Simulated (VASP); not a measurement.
Here is a VASP 6.6.1 calculation.

The input INCAR:

```
ALGO = Normal
EDIFF = 1E-7
ENCUT = 900
GGA = PS
ISIF = 2
ISMEAR = 0
LASPH = True
LCHARG = False
LREAL = False
LWAVE = False
NBANDS = 14
NELM = 60
PREC = Accurate
SIGMA = 0.02
```

The input KPOINTS:

```
k-points
0
Gamma
  1 1 1
```

File POSCAR:

```
F
1.0
   10.0000000000      0.0000000000      0.0000000000
    0.0000000000     10.5000000000      0.0000000000
    0.0000000000      0.0000000000     11.0000000000
F
2
Direct
    0.5000000000      0.5000000000      0.4359400000
    0.5000000000      0.5000000000      0.5640700000
```

Potentials or basis: VASP PAW PBE potentials, release 64 (F_h).

Command:

```console
$ cat potpaw_PBE.64/F_h/POTCAR > POTCAR
$ mpirun -np 1 vasp_std > vasp.out
```

Question: Estimate the gap between the frontier levels.

Answer: 3.59 eV.

Question: What does it give for the largest force?

Answer: 0.380 eV/Å.

Forces on the atoms (eV/Å):
```
F    0.000  0.000  0.380
F    0.000  0.000 -0.380
```

Caveat: the PAW data sets were made with another functional, which shifts forces and pressure a little. A hybrid or GW would open this gap; PBEsol tends to underestimate it.

Timing: the PBEsol single point behind this (2 atoms in its input) needed 2.6 min on one MPI rank of Intel Xeon 6975P-C (Granite Rapids). The host was shared with other jobs, which can slow a run.
